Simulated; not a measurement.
Computed with DFT PBE, scalar-relativistic, plane waves, PAW. Cutoff 420 eV, Γ-centred meshes of about 0.25 Å⁻¹ or finer for metals and 0.3 Å⁻¹ for insulators (2π included), Gaussian smearing. No spin polarisation.

These are static total energies at zero pressure.

Compare these two cells of PtICl, each relaxed at this level.

A.

```
CELL_PARAMETERS angstrom
3.67504 0.00000 0.00000
0.00000 9.27639 0.00000
0.00000 0.00000 7.59881
ATOMIC_POSITIONS crystal
Pt 0.00000 0.00000 0.38015
Pt 0.50000 0.50000 0.61985
I 0.50000 0.00000 0.61447
I 0.00000 0.50000 0.38553
Cl 0.50000 0.00000 0.17716
Cl 0.00000 0.50000 0.82284
```

B.

```
CELL_PARAMETERS angstrom
0.00000 4.68768 7.04812
1.83932 0.00000 7.04812
1.83932 4.68768 0.00000
ATOMIC_POSITIONS crystal
Pt 0.99443 0.99443 0.00557
I 0.62046 0.62046 0.37954
Cl 0.38511 0.38511 0.61489
```

Question: Which is lower in energy, and by how much?

Answer: They are level within the accuracy (under 1 meV/atom apart). A has space group Pmmn (No. 59), 43.2 Å³/atom and a gap of 0.83 eV on its mesh; B has space group Fmm2 (No. 42), 40.5 Å³/atom and a gap of 0.77 eV. In A, Pt has 2 Cl at 2.40 Å and 2 I at 2.56 Å; I is surrounded by 2 Pt at 2.56 Å; around Cl lie 2 Pt at 2.40 Å. In B, Pt has 2 Cl at 2.40 Å and 2 I at 2.56 Å; I has 2 Pt at 2.56 Å; Cl has 2 Pt at 2.40 Å. Both come from trial cells of a structure search.

No dispersion correction is applied, so the spacing and binding between layers, chains or molecules are poorly described (Pmmn, Fmm2), and this can change margins and order among such cells. These runs have no spin–orbit coupling, which can matter for I and Pt. Kohn–Sham gaps at this level usually fall short of measured ones. The missing spin–orbit coupling can work the other way here. A has imaginary phonons (to 29i cm⁻¹), so it is a saddle point at this level. A kick in its own cell came back all the same. Other cells relaxed within their symmetry can be saddle points.

Wall times, where recorded: PBE cell relaxation (2 runs, 3 to 6 atoms), 66 to 77 s each on one thread; PBE phonon run, 13 min on 3 threads. They ran on Intel Xeon at 2.7 GHz. Launch command of the longest: `dft run input.yaml --threads 3 --pin off --max-ram 7680MiB --backend cpu --events-out ev --progress --plain --runs-dir out`. Each time covers all that its run computed. The hosts were shared with other jobs. The program was a development build.
